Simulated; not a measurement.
The calculation used an electronic-structure code, DFT PBE, scalar-relativistic, plane waves, PAW. All cells share a 420 eV cutoff and Γ-centred k meshes spaced at most about 0.3 Å⁻¹ (about 0.25 or finer for metals, 2π included). No spin polarisation.

All energies are static (0 K, no zero-point motion).

Question: Order these relaxed structures of GeAs₅ by energy, lowest first, with the energy over the lowest of them.
A.

```
Ge As
1.0
     5.19837    0.00000    0.00000
    -2.59918    4.50192    0.00000
     0.00000    0.00000    5.21591
Ge As
1 5
Direct
  0.00000 0.00000 0.00000
  0.71590 0.00000 0.50000
  0.28410 0.28410 0.50000
  0.00000 0.71590 0.50000
  0.66667 0.33333 0.00000
  0.33333 0.66667 0.00000
```

B.

```
Ge As
1.0
     4.85140    0.00000    0.00000
    -2.42570    4.20143    0.00000
     0.00000    0.00000    9.73427
Ge As
1 5
Direct
  0.00000 0.00000 0.00000
  0.00000 0.00000 0.50000
  0.33333 0.66667 0.00000
  0.66667 0.33333 0.00000
  0.00000 0.00000 0.73409
  0.00000 0.00000 0.26591
```

C.

```
Ge As
1.0
     4.89118    0.00000    0.00000
    -2.44559    4.23588    0.00000
     0.00000    0.00000    5.70511
Ge As
1 5
Direct
  0.00000 0.00000 0.50000
  0.66667 0.33333 0.76599
  0.00000 0.00000 0.00000
  0.66667 0.33333 0.23401
  0.33333 0.66667 0.23401
  0.33333 0.66667 0.76599
```

D.

```
Ge As
1.0
     9.11707    0.00000    0.00000
    -4.55853    7.89561    0.00000
     0.00000    0.00000    2.54211
Ge As
1 5
Direct
  0.00000 0.00000 0.00000
  0.50000 0.00000 0.00000
  0.00000 0.50000 0.00000
  0.50000 0.50000 0.00000
  0.33333 0.66667 0.00000
  0.66667 0.33333 0.00000
```

Answer: C (0 meV/atom), A (19 meV/atom), D (170 meV/atom), B (452 meV/atom). Forms: C P6/mmm; A P-62m; D P6/mmm; B P6/mmm. Counting As atoms around Ge (those within 1.25 times the shortest such distance or 1.15 times the sum of covalent radii, 1.27 where that leaves under three; a plus sign parts nearer from farther groups; the shortest distance is added where it exceeds 1.18 times the sum of covalent radii): C has Ge 2+12 from 2.9 Å; A has Ge 12 from 3.0 Å; D has Ge 6+18 from 4.6 Å; B has Ge 8. A holds As–As units of three or more atoms (shortest 2.56 Å); D holds Ge–Ge chains (shortest 2.54 Å) and As–As bonds in all directions (shortest 2.54 Å); B holds As–As units of three or more atoms (shortest 2.28 Å) (bonds between like non-metal atoms; other contacts aren't counted). All come from invented guesses. Even the lowest of the cells shown lies +0.40 eV/atom against the elements.

For metals, differences of a few meV/atom aren't resolved. In P6/mmm at 19.7 Å³/atom, P-62m, P6/mmm at 30.5 Å³/atom, P6/mmm at 33.1 Å³/atom an odd number of electrons in the primitive cell allows no gap without spin; a larger cell or a magnetic state could open one. Cells relaxed within their symmetry can be saddle points. Some structure types and database cells were kept out of the candidates from the start, so a known form may be missing.
